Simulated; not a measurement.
The calculation used DFT PBE, scalar-relativistic, plane waves, PAW. Several structures of SnO₂ from a search were relaxed, and the powder pattern of one of them was computed from 10° to 70° in 2θ (λ = 1.5406 Å).

Cu Kα1 powder pattern (kinematic, no thermal factors).
```csv
2θ (°),relative intensity
16.15,100
31.99,33
32.64,9
36.03,61
46.35,38
49.85,2
57.01,13
59.67,17
60.47,17
66.88,4
67.26,7
68.38,2
69.32,9
```

Question: Which structure gives it?
A. Space group P-3m1 (No. 164), trigonal, a = 3.228 Å, c = 5.483 Å. Around Sn lie 6 O at 2.12 Å; around O lie 3 Sn at 2.12 Å.
B. Space group P4_2/mnm (No. 136), tetragonal, a = 4.827 Å, c = 3.238 Å. Around Sn lie 6 O at 2.09 Å; O has 3 Sn at 2.09 Å.
C. Space group R-3m (No. 166), trigonal, a = 3.233 Å, c = 14.823 Å. Sn has 6 O at 2.12 Å; O is surrounded by 3 Sn at 2.12 Å.

Answer: A. Its strongest line, at 2θ = 16.15°, has d = λ/(2 sin θ) = 5.483 Å and is the (0 0 1) reflection of the conventional P-3m1 cell with a = 3.228 Å, c = 5.483 Å. The others have their strongest lines at 17.9° (R-3m); 26.1° (P4_2/mnm). In energy it lies 153 meV/atom above the lowest of those shown.

These are computed cells and needn't be stable.

Timing: 3 of the runs behind this (PBE cell relaxation; inputs of 3 to 6 atoms) took 22 s to 3.3 min of wall time each, on one thread of Arm Neoverse V1. Launch command: `dft run input.yaml --threads 1 --pin off --max-ram 2560MiB --backend cpu --events-out ev --progress --plain --runs-dir out`. The hosts were shared, and the program was a development build.
